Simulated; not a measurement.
**BeTe (P4/nmm) at 3 levels of theory**

One geometry, relaxed with PBE; plane waves with PAW potentials, scalar-relativistic unless the row names spin-orbit coupling. No spin polarisation but for the spin–orbit row. Gaps are the least over mesh and band path; pressure is positive in compression, and isn't given for hybrids.

Space group P4/nmm:1 (No. 129). a = 3.912 Å, b = 3.912 Å, c = 7.426 Å, α = 90.00°, β = 90.00°, γ = 90.00°
```
atom  site  symmetry       x       y       z
  Be    2b      -4m2  0.0000  0.0000  0.5000
  Te    2c       4mm  0.5000  0.0000  0.7061
```

```csv
level,cutoff (eV),k mesh,gap (eV),pressure (GPa)
PBE,420,8×8×4,2.12,0.0
```

Task: What comes out on the same cell with HSE06, PBE with spin-orbit coupling?

Result:
| level | cutoff (eV) | k mesh | gap (eV) | pressure (GPa) |
| --- | --- | --- | --- | --- |
| HSE06 | 420 | 6×6×4 | 2.80 | - |
| PBE with spin-orbit coupling | 420 | 8×8×4 | 1.81 | 0.0 |

Spin-orbit coupling matters for the bands of heavy elements and enters only rows that name it. The cell holds layers, chains or molecules and no dispersion correction was added, so their binding is poorly described.

The cell was found from a structure generator's guess, not taken from experiment.

Wall times with 4 atoms in the input, where recorded: PBE cell relaxation, 7.9 s; PBE single point, 49 s; PBE single point with spin-orbit coupling, 54 s; HSE06 single point, 14 min. They ran on one thread of Intel Xeon 6975P-C (Granite Rapids). The times give a sense of scale, and aren't a controlled comparison. The hosts were shared with other jobs. The program was a development build.
